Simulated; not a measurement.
Forms of Zn2GaO2: one energy to predict

Method: DFT PBE, scalar-relativistic, plane waves, PAW. Settings: cutoff 420 eV, Γ-centred meshes spaced at most about 0.3 Å⁻¹, and about 0.25 Å⁻¹ or finer for metals (2π included), Gaussian smearing. No spin polarisation.

These are static total energies at zero pressure. Rows are sorted by volume; energies count from the lowest form computed. Coordination counts O atoms around Ga and Zn (those within 1.25 times the shortest such distance or 1.15 times the sum of covalent radii, 1.27 where that leaves under three; a plus sign parts nearer from farther groups; the shortest distance is added where it exceeds 1.18 times the sum of covalent radii).

```tsv
row	form	source	atoms	coordination	V (Å³/atom)	gap on mesh (eV)	ΔE (meV/atom)
1	I4/mmm	invented	5	Zn 4, Ga 8 from 3.0 Å	13.6	0	?
2	P-3m1	invented	5	Zn 3+1, Ga 6 from 3.5 Å	15.7	0	0
3	P4/mmm	invented	5	Zn 2, Ga 6 from 2.6 Å	15.9	0	827
4	P6/mmm	invented	5	Zn 2, Ga 6 from 3.1 Å	18.1	0	442
5	P4/mmm	invented	5	Zn 2, Ga 4 from 2.7 Å	20.3	0	385
6	P6/mmm	invented	5	Zn 2, Ga 12 from 3.9 Å	21.5	0	559
```

The cell of row 1:

Space group I4/mmm (No. 139). a = 3.873 Å, b = 3.873 Å, c = 9.045 Å, α = 90.00°, β = 90.00°, γ = 90.00°
```
atom  site  symmetry       x       y       z
  Zn    4e       4mm  0.0000  0.0000  0.3330
  Ga    2a     4/mmm  0.0000  0.0000  0.0000
   O    4d      -4m2  0.0000  0.5000  0.2500
```

Problem. How far above the lowest form does the open row lie?

Solution. 245 meV/atom, which puts it above row 2 and below row 5. Counting O atoms around Ga and Zn, row 1 has Zn 4, Ga 8 from 3.0 Å and the lowest form (row 2) has Zn 3+1, Ga 6 from 3.5 Å.

An observed structure of this formula, if there is one, may be missing.

No dispersion correction is applied, so the spacing and binding between layers, chains or molecules are poorly described (P-3m1, P6/mmm at 18.1 Å³/atom, P6/mmm at 21.5 Å³/atom), and this can change margins and order among such cells. In P-3m1, I4/mmm, P4/mmm at 20.3 Å³/atom, P6/mmm at 18.1 Å³/atom, P6/mmm at 21.5 Å³/atom and others an odd number of electrons in the primitive cell allows no gap without spin; a larger cell or a magnetic state could open one. Cells relaxed within their symmetry can be saddle points. Some structure types and database cells were kept out of the candidates from the start, so a known form may be missing.

The energies follow the oxygen environment of zinc. The lowest form gives Zn a 3+1 shell, the I4/mmm form at 245 meV/atom gives it four O neighbours, and all the forms with two-coordinate Zn lie higher. Number alone does not settle the order: in the I4/mmm cell the four O atoms all sit on one side of Zn, whereas Zn(II), with its filled d shell and sp³-type bonding, favours a tetrahedron. That probably explains much of the penalty, despite this being the densest form.

Gallium has no normal bond to oxygen in any row. Charge balance with Zn(II) and oxide leaves it formally zero-valent, so it probably acts as a metallic guest in a zinc oxide framework. This is odd chemistry, since gallium binds oxygen about as strongly as zinc does and is usually trivalent in oxides. The likely cause is the choice of candidates, none of which offers Ga a proper oxide site. The ranking therefore says nothing about stability against separation into oxides and metal.
